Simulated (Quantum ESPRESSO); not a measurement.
Crystal: GaF.

```
Ga F
1.0
     2.88766    0.00000    0.00000
     0.00000    2.88766    0.00000
     0.00000    0.00000    3.91613
Ga F
1 1
Direct
  0.00000 0.00000 0.00000
  0.50000 0.50000 0.50000
```

The cell was built by a generator and needn't be a form met in nature.

| Item | Value |
| --- | --- |
| Program | Quantum ESPRESSO 7.5 |
| Task | single point |
| Functional | PBE |
| Potentials or basis | SSSP 1.3 efficiency PBE |
| Cutoff | 952 eV |
| Density cutoff | 7619 eV |
| k mesh | 9 × 9 × 7 |
| Occupations | fermi-dirac, width 0.05 eV |
| Spin | no spin polarisation |

On this cell: pressure -3.9 GPa; largest force under 0.003 eV/Å; band gap on the k mesh 0.32 eV, indirect (least direct gap 1.57 eV).

The same run follows on a disturbed copy (atoms moved at random, drawn with an rms of 0.05 Å):

```xyz
2
Lattice="2.8877 0.0000 0.0000 0.0000 2.8877 0.0000 0.0000 0.0000 3.9161" Properties=species:S:1:pos:R:3 pbc="T T T"
Ga   -0.0404    0.0441    0.0409
F     1.4573    1.4690    2.0117
```

Task: What changes?

Result: The energy moves by -0.9 meV/atom; pressure -3.9 GPa; largest force 0.063 eV/Å; band gap on the k mesh 0.32 eV, indirect (least direct gap 1.57 eV).

Forces on the atoms (eV/Å):
```
Ga  -0.051  0.018 -0.032
F    0.051 -0.018  0.032
```

Stress tensor (GPa, compression positive):
```
  1.26   0.01  -0.01
  0.01   1.25   0.00
 -0.01   0.00 -14.08
```

Caveats: an odd mesh through Γ misses points on the zone boundary, where band edges often lie.

Timing: of two timed runs behind this (PBE single point; inputs of 2 atoms), the shorter took 27 s of wall time and the longer 85 s, on one thread of Intel Xeon 6975P-C (Granite Rapids). Launch command of the longer: `OMP_NUM_THREADS=1 pw.x -in pw.in > pw.out`. The hosts were shared, so the times are rough.
